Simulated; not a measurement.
## Two states of VF₂

```
V F
1.0
     4.91347    0.00000    0.00000
     0.00000    4.91347    0.00000
     0.00000    0.00000    3.22987
V F
2 4
Direct
  0.00000 0.00000 0.00000
  0.50000 0.50000 0.50000
  0.30400 0.30400 0.00000
  0.69600 0.69600 0.00000
  0.80400 0.19600 0.50000
  0.19600 0.80400 0.50000
```

The numbers come from plane-wave PAW DFT: LDA, with U_eff = 6.32 eV on V d (all-electron-ortho-atomic projectors), 420 eV, 5×5×7 Γ-centred k points, fermi-dirac occupations (width 0.015 eV). Nothing was relaxed.

State A: V1 up, V2 down (collinear spin). State B: V1 up, V2 up (collinear spin).

**Question.** Which state is lower, and how do they differ?

**Answer.** They are level within 1 meV an atom.

| state | free energy (meV/atom) | largest moment in a small sphere (μB) | net moment (μB/cell) | gap on mesh (eV) | pressure (GPa) | largest force (eV/Å) |
| --- | --- | --- | --- | --- | --- | --- |
| A | 1.0 | 2.29 | 0.00 | 3.94 | -5.0 | 0.08 |
| B | 0.0 | 2.30 | 6.00 | 2.97 | -5.0 | 0.07 |

Origin: a known structure type with other elements, at an estimated volume, so it need not be a known compound. Caveats: an odd or shifted mesh can miss the band edges, so this level's true gap may be smaller.

Cost: of two timed runs behind this (inputs of 6 atoms), the shorter took 58 s of wall time and the longer 61 s, on one thread (processor not recorded). The program was a development build.
